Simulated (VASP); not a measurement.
# WS2 in VASP: single point with PBEsol+D3(BJ)

Aim: the single point of WS2 with PBEsol+D3(BJ).

Everything below comes from runs of VASP 6.6.1. Logs are shortened: lines on timing, memory, paths and dates and some standing lists are left out, and cuts for length are marked.

## (1) Starting point

The cell holds a slab with vacuum, 3 atoms: a = 3.151 Å, b = 3.151 Å, c = 21.340 Å, α = 90.00°, β = 90.00°, γ = 120.00°.

The cell was built by a generator and needn't be a form met in nature.

## (2) Single point, PBEsol+D3(BJ)

The input, INCAR:

```
SYSTEM = WS2
ALGO     = Normal         ! electronic algorithm
DIPOL    = 0.5 0.5 0.429
EDIFF    = 1E-6           ! SCF threshold, eV
ENCUT    = 520            ! plane-wave cutoff, eV
GGA      = PS             ! functional
IDIPOL   = 3            
ISIF     = 2              ! what is computed and relaxed
ISMEAR   = 0              ! smearing method
IVDW     = 12             ! dispersion correction
LASPH    = .TRUE.         ! aspherical terms in the spheres
LCHARG   = .FALSE.        ! write CHGCAR
LDIPOL   = .TRUE.       
LREAL    = .FALSE.        ! projectors in reciprocal space
LWAVE    = .FALSE.        ! write WAVECAR
NBANDS   = 20             ! bands
NELM     = 100            ! most SCF steps
PREC     = Accurate       ! precision mode
SIGMA    = 0.04           ! smearing width, eV
```

The input, KPOINTS:

```
k-points
0
G
  12 12 1
  0 0 0
```

The input, POSCAR:

```
WS2
1.0
    3.1512655721      0.0000000000      0.0000000000
   -1.5756327861      2.7290760395      0.0000000000
    0.0000000000      0.0000000000     21.3400000000
S W
2 1
Direct
    0.6666666667      0.3333333333      0.3560798896
    0.6666666667      0.3333333333      0.5025104776
    0.3333333333      0.6666666667      0.4292474544
```

Potentials or basis: VASP PAW PBE potentials, release 64 (S, W_sv).

Run with:

```
$ cat potpaw_PBE.64/S/POTCAR potpaw_PBE.64/W_sv/POTCAR > POTCAR
$ mpirun -np 1 vasp_std > vasp.out
```

OUTCAR:

```text
SYSTEM = WS2
   EDIFF = 1E-6
   ENCUT = 520
   GGA = PS
   ISIF = 2
   ISMEAR = 0
   IVDW = 12
   LASPH = .TRUE.
   LREAL = .FALSE.
   NELM = 100
   PREC = Accurate
 IVDW          = 12

 ion  position               nearest neighbor table
   1  0.667  0.333  0.356-   3 2.40   3 2.40   3 2.40
   2  0.667  0.333  0.503-   3 2.40   3 2.40   3 2.40
   3  0.333  0.667  0.429-   1 2.40   1 2.40   1 2.40   2 2.40   2 2.40   2 2.40

  LATTYP: Found a hexagonal cell.
 ALAT       =     3.1512655721
 C/A-ratio  =     6.7718824427

  Lattice vectors:

 A1 = (   3.1512655721,   0.0000000000,   0.0000000000)
 A2 = (  -1.5756327861,   2.7290760395,   0.0000000000)
 A3 = (   0.0000000000,   0.0000000000,  21.3400000000)

Analysis of symmetry for initial positions (statically):
=====================================================================
 Subroutine PRICEL returns:
 Original cell was already a primitive cell.

 Routine SETGRP: Setting up the symmetry group for a
 hexagonal supercell.

 Subroutine GETGRP returns: Found  6 space group operations
 (whereof  6 operations were pure point group operations)
 out of a pool of 24 trial point group operations.

The static configuration has the point symmetry C_3v.

Analysis of symmetry for dynamics (positions and initial velocities):
=====================================================================
 Subroutine PRICEL returns:
 Original cell was already a primitive cell.

 Routine SETGRP: Setting up the symmetry group for a
 hexagonal supercell.

 Subroutine GETGRP returns: Found  6 space group operations
 (whereof  6 operations were pure point group operations)
 out of a pool of 24 trial point group operations.

The dynamic configuration has the point symmetry C_3v.

 Subroutine INISYM returns: Found  6 space group operations
 (whereof  6 operations are pure point group operations),
 and found     1 'primitive' translations

----------------------------------------------------------------------------------------

                                     Primitive cell

  volume of cell :     183.5249

  direct lattice vectors                    reciprocal lattice vectors
     3.151265572  0.000000000  0.000000000     0.317332823  0.183212191  0.000000000
    -1.575632786  2.729076040  0.000000000     0.000000000  0.366424382  0.000000000
     0.000000000  0.000000000 21.340000000     0.000000000  0.000000000  0.046860356

  length of vectors
     3.151265572  3.151265572 21.340000000     0.366424382  0.366424382  0.046860356

  position of ions in fractional coordinates (direct lattice)
     0.666666667  0.333333333  0.356079890
     0.666666667  0.333333333  0.502510478
     0.333333333  0.666666667  0.429247454

  ion indices of the primitive-cell ions
   primitive index   ion index
                 1           1
                 2           2
                 3           3

----------------------------------------------------------------------------------------

 KPOINTS: k-points

Automatic generation of k-mesh.
 Grid dimensions read from file:
 generate k-points for:   12   12    1

 Generating k-lattice:

  Cartesian coordinates                     Fractional coordinates (reciprocal lattice)
     0.026444402  0.015267683  0.000000000     0.083333333  0.000000000  0.000000000
     0.000000000  0.030535365  0.000000000     0.000000000  0.083333333  0.000000000
     0.000000000  0.000000000  0.046860356     0.000000000  0.000000000  1.000000000

  Length of vectors
     0.030535365  0.030535365  0.046860356

  Shift w.r.t. Gamma in fractional coordinates (k-lattice)
     0.000000000  0.000000000  0.000000000

 Subroutine IBZKPT returns following result:
 ===========================================

 Found     19 irreducible k-points:

 Following reciprocal coordinates:
            Coordinates               Weight
  0.000000  0.000000  0.000000      1.000000
  0.083333  0.000000  0.000000      6.000000
  0.166667  0.000000  0.000000      6.000000
  0.250000  0.000000  0.000000      6.000000
  0.333333  0.000000  0.000000      6.000000
  0.416667  0.000000  0.000000      6.000000
[... 11 lines left out ...]
  0.333333  0.250000  0.000000     12.000000
  0.333333  0.333333  0.000000      2.000000
   k-points           NKPTS =     19   k-points in BZ     NKDIM =     19   number of bands    NBANDS=     20
   number of dos      NEDOS =    301   number of ions     NIONS =      3
   total plane-waves  NPLWV =  92160
   dimension x,y,z NGX =    24 NGY =   24 NGZ =  160
   dimension x,y,z NGXF=    48 NGYF=   48 NGZF=  320
   ions per type =               2   1
   NGX,Y,Z   is equivalent  to a cutoff of  12.66, 12.66, 12.46 a.u.
   NGXF,Y,Z  is equivalent  to a cutoff of  25.32, 25.32, 24.93 a.u.
 SYSTEM =  WS2
   PREC   = accura    normal or accurate (medium, high low for compatibility)
   ISTART =      0    job   : 0-new  1-cont  2-samecut
   ICHARG =      2    charge: 1-file 2-atom 10-const
   ISPIN  =      1    spin polarized calculation?
   LNONCOLLINEAR =      F non collinear calculations
   LSORBIT =      F    spin-orbit coupling
   LASPH  =      T    aspherical Exc in radial PAW
   ENCUT  =  520.0 eV  38.22 Ry    6.18 a.u.   5.86  5.86 39.68*2*pi/ulx,y,z
   NELM   =    100;   NELMIN=  2; NELMDL= -5     # of ELM steps
   EDIFF  = 0.1E-05   stopping-criterion for ELM
   LREAL  =      F    real-space projection
   EDIFFG = 0.1E-04   stopping-criterion for IOM
   NSW    =      0    number of steps for IOM
   IBRION =     -1    ionic relax: 0-MD 1-quasi-New 2-CG
   NFREE  =      0    steps in history (QN), initial steepest desc. (CG)
   ISIF   =      2    stress and relaxation
   ISYM   =      2    0-nonsym 1-usesym 2-fastsym
   POTIM  = 0.5000    time-step for ionic-motion
   TEBEG  =    0.0;   TEEND  =   0.0 temperature during run
   PSTRESS=    0.0 pullay stress
   NELECT =      26.0000    total number of electrons
   NUPDOWN=      -1.0000    fix difference up-down
   EMIN   =  10.00;   EMAX   =-10.00  energy-range for DOS
   EFERMI =   0.00;   METHOD = LEGACY
   ISMEAR =     0;   SIGMA  =   0.04  broadening in eV -4-tet -1-fermi 0-gaus
   EFERMI_NEDOS =   21; number of points for ismear=-14 and -15
   IALGO  =     38    algorithm
   IMIX   =      4    mixing-type and parameters
     AMIX     =   0.40;   BMIX     =  1.00
     AMIX_MAG =   1.60;   BMIX_MAG =  1.00
  volume/ion in A,a.u.               =      61.17       412.83
  Fermi-wavevector in a.u.,A,eV,Ry     =   0.853429  1.612748  9.909691  0.728342
  Thomas-Fermi vector in A             =   1.969871
   LORBIT       =      0    0 simple, 1 ext, 2 COOP (PROOUT), +10 PAW based schemes
   GGA     = PS    functional components
   LHFCALC =     F    Hartree Fock is set to
   AEXX    =    0.0000 exact exchange contribution
   IVDW    =    12    specifies the selected vdW correction
   LEPSILON=     F    determine dielectric tensor
   LRPA    =     F    only Hartree local field effects (RPA)
 non-spin polarized calculation
 Gauss-broadening in eV      SIGMA  =   0.04
  energy-cutoff  :      520.00
  volume of cell :      183.52
 maximum number of plane-waves:      4986
 NGX is ok and might be reduce to    24
   NGX = 11   NGY = 11   NGZ = 79

 dipolmoment           0.000000      0.000000      0.000015 electrons x Angstroem

 number of electron      25.9999997 magnetization

 dipolmoment           0.000000      0.000000     -0.000061 electrons x Angstroem

 Free energy of the ion-electron system (eV)
  ---------------------------------------------------
  ext. energy  EPLUGINS =         0.00000000
  ---------------------------------------------------
  free energy    TOTEN  =       -25.24815995 eV

  energy without entropy =      -25.24815995  energy(sigma->0) =      -25.24815995

 E-fermi :  -1.9246     XC(G=0):  -3.6795

 val. band max:       -2.1065621402   @ k =   0.3333   0.3333   0.0000
 cond. band min:      -0.1977470459   @ k =   0.3333   0.3333   0.0000
 fundamental gap:      1.9088150943
 Fermi energy:        -1.9246069964

 k-point     1 :       0.0000    0.0000    0.0000
  band No.  band energies     occupation
      1     -76.0122      2.00000
      2     -40.2875      2.00000
      3     -40.1001      2.00000
      4     -40.1001      2.00000
      5     -16.9876      2.00000
      6     -15.2817      2.00000
[... 12 lines left out ...]
     19       3.3545      0.00000
     20       3.5169      0.00000

 k-point     2 :       0.0833    0.0000    0.0000
  band No.  band energies     occupation
      1     -76.0109      2.00000
      2     -40.2828      2.00000
      3     -40.1258      2.00000
      4     -40.1060      2.00000
      5     -16.8671      2.00000
      6     -15.2379      2.00000
[... 12 lines left out ...]
     19       3.4949      0.00000
     20       3.8487      0.00000

 k-point     3 :       0.1667    0.0000    0.0000
  band No.  band energies     occupation
      1     -76.0073      2.00000
      2     -40.2701      2.00000
      3     -40.1956      2.00000
      4     -40.1222      2.00000
      5     -16.5236      2.00000
      6     -15.1134      2.00000
[... 12 lines left out ...]
     19       3.9022      0.00000
     20       4.4155      0.00000

 k-point     4 :       0.2500    0.0000    0.0000
  band No.  band energies     occupation
      1     -76.0025      2.00000
      2     -40.2895      2.00000
      3     -40.2526      2.00000
      4     -40.1443      2.00000
      5     -16.0122      2.00000
      6     -14.9301      2.00000
[... 12 lines left out ...]
     19       4.5284      0.00000
     20       5.0331      0.00000

 k-point     5 :       0.3333    0.0000    0.0000
  band No.  band energies     occupation
      1     -75.9976      2.00000
      2     -40.3820      2.00000
      3     -40.2351      2.00000
      4     -40.1663      2.00000
      5     -15.4309      2.00000
      6     -14.7279      2.00000
[... 12 lines left out ...]
     19       5.1741      0.00000
     20       5.3201      0.00000

 k-point     6 :       0.4167    0.0000    0.0000
  band No.  band energies     occupation
      1     -75.9940      2.00000
      2     -40.4488      2.00000
      3     -40.2223      2.00000
      4     -40.1823      2.00000
      5     -14.9367      2.00000
      6     -14.5647      2.00000
[... 12 lines left out ...]
     19       5.4335      0.00000
     20       5.6251      0.00000

 k-point     7 :       0.5000    0.0000    0.0000
  band No.  band energies     occupation
      1     -75.9927      2.00000
      2     -40.4730      2.00000
      3     -40.2175      2.00000
      4     -40.1881      2.00000
      5     -14.7344      2.00000
      6     -14.5011      2.00000
[... 12 lines left out ...]
     19       5.5434      0.00000
     20       5.8667      0.00000
[... 162 lines left out ...]
 k-point    15 :       0.3333    0.1667    0.0000
  band No.  band energies     occupation
      1     -75.9927      2.00000
      2     -40.4266      2.00000
      3     -40.2365      2.00000
      4     -40.2176      2.00000
      5     -14.7597      2.00000
      6     -14.4794      2.00000
[... 12 lines left out ...]
     19       6.2212      0.00000
     20       6.4287      0.00000

 k-point    16 :       0.4167    0.1667    0.0000
  band No.  band energies     occupation
      1     -75.9916      2.00000
      2     -40.4427      2.00000
      3     -40.2467      2.00000
      4     -40.2135      2.00000
      5     -14.5813      2.00000
      6     -14.4175      2.00000
[... 12 lines left out ...]
     19       6.6079      0.00000
     20       7.1842      0.00000

 k-point    17 :       0.2500    0.2500    0.0000
  band No.  band energies     occupation
      1     -75.9927      2.00000
      2     -40.4045      2.00000
      3     -40.2592      2.00000
      4     -40.2176      2.00000
      5     -14.7679      2.00000
      6     -14.4721      2.00000
[... 12 lines left out ...]
     19       6.0070      0.00000
     20       6.4538      0.00000

 k-point    18 :       0.3333    0.2500    0.0000
  band No.  band energies     occupation
      1     -75.9909      2.00000
      2     -40.4089      2.00000
      3     -40.2968      2.00000
      4     -40.2112      2.00000
      5     -14.4927      2.00000
      6     -14.3660      2.00000
[... 12 lines left out ...]
     19       5.7235      0.00000
     20       7.0831      0.00000

 k-point    19 :       0.3333    0.3333    0.0000
  band No.  band energies     occupation
      1     -75.9903      2.00000
      2     -40.3794      2.00000
      3     -40.3420      2.00000
      4     -40.2088      2.00000
      5     -14.3926      2.00000
      6     -14.3205      2.00000
[... 12 lines left out ...]
     19       5.0736      0.00000
     20       7.2713      0.00000

------------------------ aborting loop because EDIFF is reached ----------------------------------------

 vacuum level on the upper side and lower side of the slab       (xc-potential included)        -0.199        -0.200

 Edisp (eV)   -0.74499

 E8    (eV) :    -0.5018

  FORCE on cell =-STRESS in cart. coord.  units (eV):
  Direction    XX          YY          ZZ          XY          YZ          ZX
  --------------------------------------------------------------------------------------
  -------------------------------------------------------------------------------------
  Total      -0.83792    -0.83792     0.03031     0.00000     0.00000     0.00000
  in kB      -7.31504    -7.31504     0.26461     0.00000     0.00000     0.00000
  external pressure =       -4.79 kB  Pullay stress =        0.00 kB

 VOLUME and BASIS-vectors are now :
 -----------------------------------------------------------------------------
  energy-cutoff  :      520.00
  volume of cell :      183.52
      direct lattice vectors                 reciprocal lattice vectors
     3.151265572  0.000000000  0.000000000     0.317332823  0.183212191  0.000000000
    -1.575632786  2.729076040  0.000000000     0.000000000  0.366424382  0.000000000
     0.000000000  0.000000000 21.340000000     0.000000000  0.000000000  0.046860356

 POSITION                                       TOTAL-FORCE (eV/Angst)
 -----------------------------------------------------------------------------------
      1.57563      0.90969      7.59874        -0.000000      0.000000     -0.037434
      1.57563      0.90969     10.72357         0.000000      0.000000      0.003083
     -0.00000      1.81938      9.16014        -0.000000     -0.000000      0.034351
 -----------------------------------------------------------------------------------
    total drift:                                0.000000     -0.000000      0.000086

  FREE ENERGIE OF THE ION-ELECTRON SYSTEM (eV)
  ---------------------------------------------------
  free  energy   TOTEN  =       -25.9931520277 eV

  energy  without entropy=      -25.9931520277  energy(sigma->0) =      -25.99315203

 vacuum level on the upper side and lower side of the slab         3.428         3.419
```

Wall time 97 s (1 thread of Intel Xeon Platinum 8488C (Sapphire Rapids), shared host); peak memory 0.32 GiB.

Results:

```
Free energy                : -25.9932 eV
Largest force              : 0.037 eV/Å
Band gap on the k mesh     : 1.91 eV, direct
Dispersion energy per atom : -0.248 eV
```

Forces in eV/Å, atoms in the order of the input:
```
S    0.000  0.000 -0.037
S    0.000  0.000  0.003
W    0.000  0.000  0.034
```

Caveat: the PAW data sets were made with another functional, which shifts forces and pressure a little; spin-orbit coupling is left out, which moves the levels of the heavy elements. A hybrid or GW would open this gap; PBEsol tends to underestimate it.
